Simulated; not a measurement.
All numbers below come from DFT PBE, scalar-relativistic, plane waves, PAW. All cells share a 420 eV cutoff and Γ-centred k meshes spaced at most about 0.3 Å⁻¹ (about 0.25 or finer for metals, 2π included). No spin polarisation in the final relaxations.

These are static total energies at zero pressure. All come from trial cells, and lower structures may exist.

**Question.** These unrelaxed guesses for AlInSbN2 are each relaxed within their symmetry. Order them by the energy at which they end, lowest first.
A.

```
CELL_PARAMETERS angstrom
3.08007 0.00000 0.00000
0.00000 4.62865 0.00000
0.00000 0.00000 7.20427
ATOMIC_POSITIONS crystal
Al 0.00000 0.50000 0.46391
In 0.00000 0.00000 0.44927
Sb 0.00000 0.50000 0.72225
N 0.00000 0.00000 0.15424
N 0.00000 0.00000 0.91617
```

B.

```
CELL_PARAMETERS angstrom
4.02872 0.00000 0.00000
-2.01436 3.48898 0.00000
0.00000 0.00000 6.50941
ATOMIC_POSITIONS crystal
Al 0.00000 0.00000 0.37656
In 0.33333 0.66667 0.98412
Sb 0.66667 0.33333 0.63358
N 0.66667 0.33333 0.24032
N 0.00000 0.00000 0.76541
```

C.

```
CELL_PARAMETERS angstrom
4.75847 0.00000 0.00000
0.00000 4.75847 0.00000
0.00000 0.00000 4.43404
ATOMIC_POSITIONS crystal
Al 0.00000 0.00000 0.00000
In 0.00000 0.00000 0.50000
Sb 0.50000 0.50000 0.50000
N 0.50000 0.50000 0.16063
N 0.50000 0.50000 0.83937
```

D.

```
CELL_PARAMETERS angstrom
4.32761 0.00000 0.00000
0.00000 4.37285 0.00000
0.00000 0.00000 4.34919
ATOMIC_POSITIONS crystal
Al 0.50000 0.00000 0.48114
In 0.50000 0.50000 0.51132
Sb 0.00000 0.00000 0.00446
N 0.00000 0.50000 0.50484
N 0.50000 0.50000 0.99824
```

**Answer.** B (ends in P3m1, 0 meV/atom), D (ends in Pmm2, 0.32 eV/atom), A (ends in Pmm2, 0.44 eV/atom), C (ends in P4/mmm, 0.88 eV/atom).

No dispersion correction is applied, so the spacing and binding between layers, chains or molecules are poorly described (P3m1, Pmm2 at 34.8 Å³/atom), and this can change margins and order among such cells. These runs have no spin–orbit coupling, which can matter for Sb. In P3m1, Pmm2 at 19.8 Å³/atom, Pmm2 at 34.8 Å³/atom, P4/mmm an odd number of electrons in the primitive cell allows no gap without spin; a larger cell or a magnetic state could open one. A magnetic state wasn't ruled out in cells without spin, among them P4/mmm. Cells relaxed within their symmetry can be saddle points. Some types were kept out of the candidates beforehand, so the set may lack a known form.

Cost: 4 of the runs behind this (PBE cell relaxation; inputs of 5 atoms) took 70 s to 3.4 min of wall time each, on one thread of Arm Neoverse V2. Launch command: `dft run input.yaml --threads 1 --pin off --max-ram 2560MiB --backend cpu --events-out ev --progress --plain --runs-dir out`. The hosts were shared, so the times are rough. The program was a development build.
